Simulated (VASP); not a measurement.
# Results of a VASP single-point calculation on RbCl (strained rocksalt)

POSCAR

```
Rb Cl
 1.0000000000000000
     0.0000000000000000    3.3719290749000002    3.2911695633000000
     3.3719290749000002    0.0000000000000000    3.2911695633000000
     3.3719290749000002    3.3719290749000002    0.0000000000000000
 Rb  Cl
   1   1
Cartesian
  0.0000000000000000  0.0000000000000000  0.0000000000000000
  3.3719290748999997  3.3719290748999997  3.2911695633000000
```

```json
{
 "gap between bands v and c": "5.43 eV",
 "least direct gap": "5.43 eV"
}
```

Band v is the last that the valence electrons fill when counted band by band, and c is the next. Levels in eV from the top of v:

```
point    v−1      v     c   c+1
    Γ  -0.03   0.00  5.43  8.52
    X  -0.13  -0.10  6.69  8.65
    K  -0.27  -0.23  7.34  9.06
    L  -0.32  -0.31  8.04  8.34
    W  -0.27  -0.23  8.02  8.08
```

Which of these levels of theory gave these results?
A. PBE
B. r²SCAN
C. PBE with spin–orbit coupling
D. LDA
E. HSE06
F. PBE0
G. PBEsol

B.

The INCAR was:

```
NSW = 0
NELM = 120
METAGGA = R2SCAN
ISIF = 2
EDIFF = 1E-7
ISMEAR = 0
LASPH = .TRUE.
ALGO = Normal
LCHARG = .FALSE.
PREC = Accurate
SIGMA = 0.01
LWAVE = .FALSE.
IBRION = -1
LREAL = .FALSE.
ENCUT = 520
NBANDS = 15
```

The r2SCAN single point behind this (2 atoms in its input) took 84 s (wall time) on one MPI rank of Intel Xeon Platinum 8488C. Command: `mpirun -np 1 vasp_std`. The host was shared, so the time is rough.
